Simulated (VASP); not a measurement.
# Si8H in VASP: relaxation of the atoms with PBEsol

Aim: the relaxation of the atoms of Si8H with PBEsol.

All numbers are computed with VASP 6.6.1; they aren't measurements. Logs are shortened: lines on timing, memory, paths and dates and some standing lists are left out, and cuts for length are marked.

## Step 1: Starting point

The cell holds a slab with vacuum, 9 atoms: a = 3.844 Å, b = 3.844 Å, c = 30.518 Å, α = 90.00°, β = 90.00°, γ = 120.00°.

The cell was built by a generator and needn't be a form met in nature.

## Step 2: Relaxation of the atoms, PBEsol

Input file INCAR:

```
PREC = Accurate ; ENCUT = 520
EDIFF = 1E-6 ; ISMEAR = 0
SIGMA = 0.05 ; LREAL = False
LASPH = True ; NELM = 120
ALGO = Normal ; ISIF = 2
LWAVE = False ; LCHARG = False
LDIPOL = True ; IDIPOL = 3
DIPOL = 0.5 0.5 0.501 ; GGA = PS
IBRION = 2 ; NSW = 90
EDIFFG = -0.02 ; KPAR = 2
```

Input file KPOINTS:

```
Automatic mesh
0
Gamma
  10 10 1
```

Input file POSCAR:

```
Si8H
1.0
    3.8436203400      0.0000000000      0.0000000000
   -1.9218101200      3.3286729000      0.0000000000
    0.0000000000      0.0000000000     30.5182783600
Si H
8 1
Direct
    0.0000000000      0.0000000000      0.3574717800
    0.6666670000      0.3333330000      0.3831802900
    0.6666670000      0.3333330000      0.4603058100
    0.3333330000      0.6666670000      0.4860143100
    0.3333330000      0.6666670000      0.5631398300
    0.0000000000      0.0000000000      0.5888483400
    0.0000000000      0.0000000000      0.6659705800
    0.6666670000      0.3333330000      0.6916790900
    0.0000000000      0.0000000000      0.3083209100
```

Potentials or basis: VASP PAW PBE potentials, release 64 (Si, H).

The run is started by

```console
$ cat potpaw_PBE.64/Si/POTCAR potpaw_PBE.64/H/POTCAR > POTCAR
$ mpirun -np 2 vasp_std > vasp.out
```

OUTCAR:

```text
PREC = Accurate
   ENCUT = 520
   EDIFF = 1E-6
   ISMEAR = 0
   LREAL = False
   LASPH = True
   NELM = 120
   ISIF = 2
   GGA = PS
   IBRION = 2
   NSW = 90
   EDIFFG = -0.02

 ion  position               nearest neighbor table
   1  0.000  0.000  0.357-   9 1.50   2 2.35   2 2.35   2 2.35
   2  0.667  0.333  0.383-   1 2.35   1 2.35   1 2.35   3 2.35
   3  0.667  0.333  0.460-   4 2.35   4 2.35   4 2.35   2 2.35
   4  0.333  0.667  0.486-   3 2.35   3 2.35   3 2.35   5 2.35
   5  0.333  0.667  0.563-   6 2.35   6 2.35   6 2.35   4 2.35
   6  0.000  0.000  0.589-   7 2.35   5 2.35   5 2.35   5 2.35
   7  0.000  0.000  0.666-   6 2.35   8 2.35   8 2.35   8 2.35
   8  0.667  0.333  0.692-   7 2.35   7 2.35   7 2.35
   9  0.000  0.000  0.308-   1 1.50

  LATTYP: Found a hexagonal cell.
 ALAT       =     3.8436203400
 C/A-ratio  =     7.9399825322

  Lattice vectors:

 A1 = (   3.8436203400,   0.0000000000,   0.0000000000)
 A2 = (  -1.9218101200,   3.3286729000,   0.0000000000)
 A3 = (   0.0000000000,   0.0000000000,  30.5182783600)

Analysis of symmetry for initial positions (statically):
=====================================================================
 Subroutine PRICEL returns:
 Original cell was already a primitive cell.

 Routine SETGRP: Setting up the symmetry group for a
 hexagonal supercell.

 Subroutine GETGRP returns: Found  6 space group operations
 (whereof  6 operations were pure point group operations)
 out of a pool of 24 trial point group operations.

The static configuration has the point symmetry C_3v.

Analysis of symmetry for dynamics (positions and initial velocities):
=====================================================================
 Subroutine PRICEL returns:
 Original cell was already a primitive cell.

 Routine SETGRP: Setting up the symmetry group for a
 hexagonal supercell.

 Subroutine GETGRP returns: Found  6 space group operations
 (whereof  6 operations were pure point group operations)
 out of a pool of 24 trial point group operations.

The dynamic configuration has the point symmetry C_3v.

 Subroutine INISYM returns: Found  6 space group operations
 (whereof  6 operations are pure point group operations),
 and found     1 'primitive' translations

----------------------------------------------------------------------------------------

                                     Primitive cell

  volume of cell :     390.4556

  direct lattice vectors                    reciprocal lattice vectors
     3.843620340  0.000000000  0.000000000     0.260171378  0.150210009  0.000000000
    -1.921810120  3.328672900  0.000000000     0.000000000  0.300420026  0.000000000
     0.000000000  0.000000000 30.518278360     0.000000000  0.000000000  0.032767248

  length of vectors
     3.843620340  3.843620352 30.518278360     0.300420027  0.300420026  0.032767248

  position of ions in fractional coordinates (direct lattice)
     0.000000000  0.000000000  0.357471780
     0.666667000  0.333333000  0.383180290
     0.666667000  0.333333000  0.460305810
     0.333333000  0.666667000  0.486014310
     0.333333000  0.666667000  0.563139830
     0.000000000  0.000000000  0.588848340
     0.000000000  0.000000000  0.665970580
     0.666667000  0.333333000  0.691679090
     0.000000000  0.000000000  0.308320910

  ion indices of the primitive-cell ions
   primitive index   ion index
                 1           1
                 2           2
                 3           3
                 4           4
                 5           5
                 6           6
                 7           7
                 8           8
                 9           9
[... 47 lines left out ...]
   dimension x,y,z NGXF=    60 NGYF=   60 NGZF=  480
   ions per type =               8   1
   NGX,Y,Z   is equivalent  to a cutoff of  12.98, 12.98, 13.07 a.u.
   NGXF,Y,Z  is equivalent  to a cutoff of  25.95, 25.95, 26.15 a.u.
 SYSTEM =  unknown system
   PREC   = accura    normal or accurate (medium, high low for compatibility)
   ISTART =      0    job   : 0-new  1-cont  2-samecut
   ICHARG =      2    charge: 1-file 2-atom 10-const
   ISPIN  =      1    spin polarized calculation?
   LNONCOLLINEAR =      F non collinear calculations
   LSORBIT =      F    spin-orbit coupling
   LASPH  =      T    aspherical Exc in radial PAW
   ENCUT  =  520.0 eV  38.22 Ry    6.18 a.u.   7.15  7.15 56.74*2*pi/ulx,y,z
   NELM   =    120;   NELMIN=  2; NELMDL= -5     # of ELM steps
   EDIFF  = 0.1E-05   stopping-criterion for ELM
   LREAL  =      F    real-space projection
   EDIFFG = -.2E-01   stopping-criterion for IOM
   NSW    =     90    number of steps for IOM
   IBRION =      2    ionic relax: 0-MD 1-quasi-New 2-CG
   NFREE  =      1    steps in history (QN), initial steepest desc. (CG)
   ISIF   =      2    stress and relaxation
   ISYM   =      2    0-nonsym 1-usesym 2-fastsym
   POTIM  = 0.5000    time-step for ionic-motion
   TEBEG  =    0.0;   TEEND  =   0.0 temperature during run
   PSTRESS=    0.0 pullay stress
   NELECT =      33.0000    total number of electrons
   NUPDOWN=      -1.0000    fix difference up-down
   EMIN   =  10.00;   EMAX   =-10.00  energy-range for DOS
   EFERMI =   0.00;   METHOD = LEGACY
   ISMEAR =     0;   SIGMA  =   0.05  broadening in eV -4-tet -1-fermi 0-gaus
   EFERMI_NEDOS =   21; number of points for ismear=-14 and -15
   IALGO  =     38    algorithm
   IMIX   =      4    mixing-type and parameters
     AMIX     =   0.40;   BMIX     =  1.00
     AMIX_MAG =   1.60;   BMIX_MAG =  1.00
  volume/ion in A,a.u.               =      43.38       292.77
  Fermi-wavevector in a.u.,A,eV,Ry     =   0.718437  1.357650  7.022678  0.516152
  Thomas-Fermi vector in A             =   1.807375
   LORBIT       =      0    0 simple, 1 ext, 2 COOP (PROOUT), +10 PAW based schemes
   GGA     = PS    functional components
   LHFCALC =     F    Hartree Fock is set to
   AEXX    =    0.0000 exact exchange contribution
   IVDW    =     0    specifies the selected vdW correction
   LEPSILON=     F    determine dielectric tensor
   LRPA    =     F    only Hartree local field effects (RPA)
 conjugate gradient relaxation of ions
 non-spin polarized calculation
 Gauss-broadening in eV      SIGMA  =   0.05
  energy-cutoff  :      520.00
  volume of cell :      390.46
 maximum number of plane-waves:     10575
 NGX is ok and might be reduce to    30
   NGX = 15   NGY = 15   NGZ =113

 dipolmoment           0.000000      0.000000     -0.001845 electrons x Angstroem

--------------------------------------- Ionic step        1  -------------------------------------------

 number of electron      33.0000003 magnetization

 Free energy of the ion-electron system (eV)
  ---------------------------------------------------
  ext. energy  EPLUGINS =         0.00000000
  ---------------------------------------------------
  free energy    TOTEN  =       -47.70550965 eV

  energy without entropy =      -47.69876468  energy(sigma->0) =      -47.70213716

------------------------ aborting loop because EDIFF is reached ----------------------------------------

  FORCE on cell =-STRESS in cart. coord.  units (eV):
  Direction    XX          YY          ZZ          XY          YZ          ZX
  --------------------------------------------------------------------------------------
  -------------------------------------------------------------------------------------
  Total       -0.3718613     -0.3718613     -0.7074755     -0.0000000     -0.0000000     -0.0000000
  in kB       -1.5258783     -1.5258784     -2.9030223     -0.0000000     -0.0000000     -0.0000000
  external PRESSURE =      -1.9849263 kB  Pullay stress =       0.0000000 kB
[... 110 lines left out ...]
  FREE ENERGIE OF THE ION-ELECTRON SYSTEM (eV)
  ---------------------------------------------------
  free  energy   TOTEN  =       -47.7493824099 eV

  energy  without entropy=      -47.7436128131  energy(sigma->0) =      -47.74649761

[... ionic steps 4 to 15 ...]

--------------------------------------- Ionic step       16  -------------------------------------------

 number of electron      33.0000002 magnetization

------------------------ aborting loop because EDIFF is reached ----------------------------------------
[... 40 lines left out ...]
 number of electron      33.0000002 magnetization

------------------------ aborting loop because EDIFF is reached ----------------------------------------

 vacuum level on the upper side and lower side of the slab       (xc-potential included)         0.004        -0.229

  FORCE on cell =-STRESS in cart. coord.  units (eV):
  Direction    XX          YY          ZZ          XY          YZ          ZX
  --------------------------------------------------------------------------------------
  -------------------------------------------------------------------------------------
  Total        0.6269869      0.6269870     -0.0688946      0.0000000     -0.0000000      0.0000000
  in kB        2.5727492      2.5727492     -0.2826987      0.0000000     -0.0000000      0.0000000
  external PRESSURE =       1.6209332 kB  Pullay stress =       0.0000000 kB
[... 30 lines left out ...]
--------------------------------------- Ionic step       18  -------------------------------------------

 number of electron      33.0000002 magnetization

 dipolmoment           0.000000      0.000000      0.017165 electrons x Angstroem

 Free energy of the ion-electron system (eV)
  ---------------------------------------------------
  ext. energy  EPLUGINS =         0.00000000
  ---------------------------------------------------
  free energy    TOTEN  =       -47.77062277 eV

  energy without entropy =      -47.76579851  energy(sigma->0) =      -47.76821064

 E-fermi :  -0.1707     XC(G=0):  -4.4407

 val. band max:       -0.2351476086   @ k =   0.3000   0.2000   0.0000
 cond. band min:      -0.1679023868   @ k =   0.3000  -0.0000   0.0000
 fundamental gap:      0.0672452219
 Fermi energy:        -0.1706766760

 k-point     1 :       0.0000    0.0000    0.0000
  band No.  band energies     occupation
      1     -12.2044      2.00000
      2     -11.7722      2.00000
      3     -11.0685      2.00000
      4     -10.3063      2.00000
      5      -6.9565      2.00000
      6      -5.6641      2.00000
[... 325 lines left out ...]
     20       2.3302      0.00000
     21       3.2759      0.00000

------------------------ aborting loop because EDIFF is reached ----------------------------------------

 vacuum level on the upper side and lower side of the slab       (xc-potential included)        -0.011        -0.255

  FORCE on cell =-STRESS in cart. coord.  units (eV):
  Direction    XX          YY          ZZ          XY          YZ          ZX
  --------------------------------------------------------------------------------------
  -------------------------------------------------------------------------------------
  Total        0.6689815      0.6689815     -0.0212250      0.0000000     -0.0000000      0.0000000
  in kB        2.7450675      2.7450676     -0.0870935      0.0000000     -0.0000000      0.0000000
  external PRESSURE =       1.8010139 kB  Pullay stress =       0.0000000 kB
[... 24 lines left out ...]
  FREE ENERGIE OF THE ION-ELECTRON SYSTEM (eV)
  ---------------------------------------------------
  free  energy   TOTEN  =       -47.7706227716 eV

  energy  without entropy=      -47.7657985084  energy(sigma->0) =      -47.76821064

 reached required accuracy - stopping structural energy minimisation

 vacuum level on the upper side and lower side of the slab         4.322         4.074
```

It took 27 min on 2 MPI ranks of Intel Xeon Platinum 8175M at 2.50GHz (Skylake/Cascade Lake), shared host; peak memory 0.57 GiB.

What came out:

| Property | Result |
| --- | --- |
| Free energy | -47.7706 eV |
| Energy gained by relaxing | 7.2 meV/atom |
| Ionic steps | 18 |
| Largest force after relaxing | 0.008 eV/Å |
| Band gap on the k mesh | none (metal or under the smearing width) |

Forces on the atoms (eV/Å):
```
Si   0.000  0.000 -0.005
Si   0.000  0.000  0.008
Si   0.000  0.000 -0.002
Si   0.000  0.000 -0.002
Si   0.000  0.000  0.006
Si   0.000  0.000 -0.003
Si   0.000  0.000 -0.002
Si   0.000  0.000  0.001
H    0.000  0.000 -0.001
```

Step by step:
| step | energy change (eV) | largest force (eV/Å) | pressure (GPa) |
| --- | --- | --- | --- |
| 1 | 0.0000 | 0.7766 | -0.20 |
| 2 | -0.0409 | 0.4160 | -0.17 |
| 3 | -0.0439 | 0.3141 | -0.16 |
| 4 | -0.0551 | 0.1919 | -0.07 |
| 5 | -0.0552 | 0.2161 | -0.06 |
| 6 | -0.0602 | 0.0942 | -0.03 |
| 7 | -0.0605 | 0.0980 | -0.02 |
| 8 | -0.0618 | 0.0674 | 0.00 |
| 9 | -0.0624 | 0.0931 | 0.03 |
| 10 | -0.0634 | 0.0611 | 0.05 |
| 11 | -0.0637 | 0.0726 | 0.07 |
| 12 | -0.0642 | 0.0459 | 0.09 |
| 13 | -0.0643 | 0.0587 | 0.11 |
| 14 | -0.0647 | 0.0608 | 0.12 |
| 15 | -0.0647 | 0.0725 | 0.13 |
| 16 | -0.0650 | 0.0480 | 0.16 |
| 17 | -0.0650 | 0.0487 | 0.16 |
| 18 | -0.0651 | 0.0080 | 0.18 |

Final structure:
```xyz
9
Lattice="3.8436 0.0000 0.0000 -1.9218 3.3287 0.0000 0.0000 0.0000 30.5183" Properties=species:S:1:pos:R:3 pbc="T T T"
Si    1.9218    3.3287   10.9505
Si    1.9218    1.1096   11.7094
Si    1.9218    1.1096   14.0599
Si    0.0000    2.2191   14.8433
Si    0.0000    2.2191   17.2033
Si    0.0000    0.0000   17.9724
Si   -1.9218    3.3287   20.3430
Si    1.9218    1.1096   20.9586
H    -1.9218    3.3287    9.4424
```

Caveat: the PAW data sets were made with another functional, which shifts forces and pressure a little.
